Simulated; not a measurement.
**Electron–phonon coupling and T_c of ZrRh (computed with an electronic-structure code)**

Space group Pm-3m (No. 221), 2 atoms in the cell of the first input below: a = 3.293 Å, b = 3.293 Å, c = 3.293 Å, α = 90.00°, β = 90.00°, γ = 90.00°.

The cell was built from a prototype of a structure type listed for this compound, relaxed without spin–orbit coupling to zero pressure (pressure 0.0 GPa with this functional, without spin–orbit coupling). Functional: PBE.

Input:

```yaml
crystal:
  lattice:
    - [3.2928472095, 0.0, 0.0]
    - [0.0, 3.2928472095, 0.0]
    - [0.0, 0.0, 3.2928472095]
  atoms:
    - { symbol: Zr, position: [0.0, 0.0, 0.0] }
    - { symbol: Rh, position: [0.5, 0.5, 0.5] }
basis:
  ecutwfc: 420
  ecutrho_ratio: 4
kpoints:
  mp_grid: { grid: [10, 10, 10] }
hamiltonian:
  xc: pbe
scf:
  occupations: { method: methfessel_paxton, width: 0.2 }
output: {}
phonons:
  supercell: [2, 2, 2]
  qpath:
    path:
      - [[0.0, 0.0, 0.0], [0.0, 0.5, 0.0], [0.5, 0.5, 0.0], [0.0, 0.0, 0.0], [0.5, 0.5, 0.5], [0.0, 0.5, 0.0]]
      - [[0.5, 0.5, 0.5], [0.5, 0.5, 0.0]]
    npoints: 6
  electrical_resistivity: { mesh: [20, 20, 20], temperatures: [50, 100, 200, 300, 500] }
  superconductivity: { mesh: [20, 20, 20], eliashberg_equations: false }
```

```bash
dft run input.yaml --threads 8 --pin off --max-ram 15360MiB --backend cpu --events-out ev --progress --plain --runs-dir out
```

Time: 110 s on 8 threads of Intel(R) Xeon(R) Processor @ 2.50GHz (Skylake/Cascade Lake), with other jobs on the host, peak memory 2.4 GiB.

On the finest mesh λ = 1.2406, ω_log = 9.850 meV, N(E_F) = 0.972 states per eV, spin and cell. λ by mesh: 20×20×20 1.241, 10×10×10 1.317, 5×5×5 1.673.

Question: What T_c does McMillan's formula in the Allen–Dynes form give for μ* = 0.10?

Answer: T_c = (ω_log/1.2) exp[−1.04(1+λ)/(λ − μ*(1+0.62λ))] = (114.30 K/1.2) × exp(−2.3302/1.0637) = 10.65 K. λ still moved by 6 % between the two finest meshes, so T_c isn't settled to the digits shown. By mesh, finest first, the same formula gives 10.65, 11.37, 14.35 K.

```json
{"μ*": "0.08", "McMillan (K)": "11.43", "Allen–Dynes with strong-coupling factors (K)": "12.56"}
{"μ*": "0.10", "McMillan (K)": "10.65", "Allen–Dynes with strong-coupling factors (K)": "11.61"}
{"μ*": "0.12", "McMillan (K)": "9.88", "Allen–Dynes with strong-coupling factors (K)": "10.69"}
{"μ*": "0.13", "McMillan (K)": "9.50", "Allen–Dynes with strong-coupling factors (K)": "10.24"}
{"μ*": "0.14", "McMillan (K)": "9.11", "Allen–Dynes with strong-coupling factors (K)": "9.80"}
{"μ*": "0.16", "McMillan (K)": "8.36", "Allen–Dynes with strong-coupling factors (K)": "8.94"}
{"μ*": "0.20", "McMillan (K)": "6.88", "Allen–Dynes with strong-coupling factors (K)": "7.29"}
```

Caveats: a λ over 1 leans on low phonons, which a supercell of eight cells or fewer samples poorly, so it can be far off; small supercell, couplings not converged in it; with so small a supercell and a typed μ*, T_c can miss a measured one by a factor of two or more; λ is not converged in the mesh, and T_c depends on it steeply.

The calculation puts cubic ZrRh in the strong-coupling regime, with λ = 1.2406 and a low logarithmic frequency of 9.850 meV. The density of states at the Fermi level, 0.972 states per eV, spin and cell, is moderate for a transition-metal compound, so the strong coupling probably owes much to soft lattice modes acting on metal d states. Softening works both ways: it raises λ, which weights the spectrum towards low frequencies, but lowers the energy scale that multiplies the exponential in T_c.

Raising μ* from 0.08 to 0.20 lowers the McMillan value from 11.43 to 6.88 K, because Coulomb repulsion offsets part of the phonon-mediated attraction. The strong-coupling factors raise T_c in every row, but by less as μ* grows. The results support phonon-mediated pairing as plausible in the cubic phase, not a particular transition temperature. Equiatomic compounds of this family are prone to martensitic distortion on cooling, and whether the cubic lattice survives down to the superconducting range isn't shown.
